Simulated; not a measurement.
The guess for LaLu2N3 was proposed by analogy with related compounds (Immm, No. 71). Its size is a guess.

```xyz
6
Lattice="-1.8300 2.5850 5.4850 1.8300 -2.5850 5.4850 1.8300 2.5850 -5.4850" Properties=species:S:1:pos:R:3 pbc="T T T"
La    0.0000    0.0000    0.0000
Lu    0.0000    0.0000    3.7298
Lu    0.0000    0.0000    7.2402
N     0.0000    2.5850    0.0000
N     0.0000    2.5850    3.7298
N     1.8300    0.0000    1.7552
```

Method: DFT PBE, scalar-relativistic, plane waves, PAW. Cutoff 420 eV, Gaussian smearing, Γ-centred meshes. Cell and atoms relax first on a coarse mesh, the cell is then made exact in the group found at 0.06 to 0.08 Å, and last on a converged mesh; the steps can't lower the symmetry of their start. No spin polarisation.

A guess keeps its type if space group and coordination stay and the shape of the cell changes little (axis ratios within about 15 %, angles within 6°); the volume may change.

**Question.** Does this structure survive the relaxation?

**Answer.** It keeps its type. The symmetry stays Immm (No. 71). The volume per atom shrinks by 11.8 %, from 17.3 to 15.3 Å³. The shortest distance goes from 2.54 Å (La–N and Lu–N) to 2.35 Å (Lu–N). Counting neighbours within 15 % of an atom's shortest distance, the start has La 6, Lu 6, N 6 and the end La 6, Lu 6, N 6.

The last run used a 12×12×12 mesh for its 6-atom cell and Gaussian smearing of 0.10 eV. Symmetry constrained the relaxation, so the result can be a saddle point. Another cell of the same search, in P-3m1, lies 25 meV/atom lower, so this cell isn't the stable form at this level.

Cost: 3 of the runs behind this (PBE cell relaxation; inputs of 6 atoms) took 39 s to 13 min of wall time each, on one thread of Intel Xeon at 2.7 GHz. Launch command: `dft run input.yaml --threads 1 --pin off --max-ram 2560MiB --backend cpu --events-out ev --progress --plain --runs-dir out`. The hosts were shared, so the times are rough. The program was a development build.
